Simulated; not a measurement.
Level of theory: DFT PBE, scalar-relativistic, plane waves, PAW, and for the lanthanide a 4f-in-core norm-conserving potential. All cells share a 770 eV cutoff and Γ-centred k meshes spaced at most about 0.3 Å⁻¹ (about 0.25 or finer for metals, 2π included). No spin polarisation in the final relaxations.

These are static total energies at zero pressure. All come from trial cells, and lower structures may exist.

Task: These unrelaxed guesses for ErSi2 are each relaxed within their symmetry. Order them by the energy at which they end, lowest first.
A.

```cif
data_structure
_symmetry_space_group_name_H-M 'Fd-3m:1'
_symmetry_Int_Tables_number 227
_cell_length_a 7.6310
_cell_length_b 7.6310
_cell_length_c 7.6310
_cell_angle_alpha 90.000
_cell_angle_beta 90.000
_cell_angle_gamma 90.000
_cell_volume 444.38
loop_
_atom_site_label
_atom_site_type_symbol
_atom_site_symmetry_multiplicity
_atom_site_Wyckoff_symbol
_atom_site_fract_x
_atom_site_fract_y
_atom_site_fract_z
_atom_site_occupancy
Er1 Er 8 a 0.50000 0.00000 0.50000 1
Si1 Si 16 d 0.12500 0.62500 0.12500 1
```

B.

```cif
data_structure
_symmetry_space_group_name_H-M 'P6_3/mmc'
_symmetry_Int_Tables_number 194
_cell_length_a 4.7726
_cell_length_b 4.7726
_cell_length_c 5.9642
_cell_angle_alpha 90.000
_cell_angle_beta 90.000
_cell_angle_gamma 120.000
_cell_volume 117.65
loop_
_atom_site_label
_atom_site_type_symbol
_atom_site_symmetry_multiplicity
_atom_site_Wyckoff_symbol
_atom_site_fract_x
_atom_site_fract_y
_atom_site_fract_z
_atom_site_occupancy
Er1 Er 2 c 0.33333 0.66667 0.25000 1
Si1 Si 2 d 0.33333 0.66667 0.75000 1
Si2 Si 2 a 0.00000 0.00000 0.00000 1
```

C.

```cif
data_structure
_symmetry_space_group_name_H-M 'P6/mmm'
_symmetry_Int_Tables_number 191
_cell_length_a 3.7133
_cell_length_b 3.7133
_cell_length_c 3.9623
_cell_angle_alpha 90.000
_cell_angle_beta 90.000
_cell_angle_gamma 120.000
_cell_volume 47.32
loop_
_atom_site_label
_atom_site_type_symbol
_atom_site_symmetry_multiplicity
_atom_site_Wyckoff_symbol
_atom_site_fract_x
_atom_site_fract_y
_atom_site_fract_z
_atom_site_occupancy
Er1 Er 1 a 0.00000 0.00000 0.00000 1
Si1 Si 2 d 0.33333 0.66667 0.50000 1
```

Result: C (ends in P6/mmm, AlB2 type, 0 meV/atom), A (ends in Fd-3m, cubic Laves (C15) type, 184 meV/atom), B (ends in P6_3/mmc, Ni2In type, 0.39 eV/atom).

Cells relaxed within their symmetry can be saddle points. Some types were kept out of the candidates beforehand, so the set may lack a known form.

The lanthanide is trivalent by construction, without f bands, f moments or other valences.

Run times: 3 of the runs behind this (PBE cell relaxation; inputs of 3 to 6 atoms) took 2.8 to 5.3 min of wall time each, on one thread of Intel Xeon at 2.5 GHz (Skylake/Cascade Lake). Launch command: `dft run input.yaml --threads 1 --pin off --max-ram 2560MiB --backend cpu --events-out ev --progress --plain --runs-dir out`. The hosts were shared with other jobs. The program was a development build.
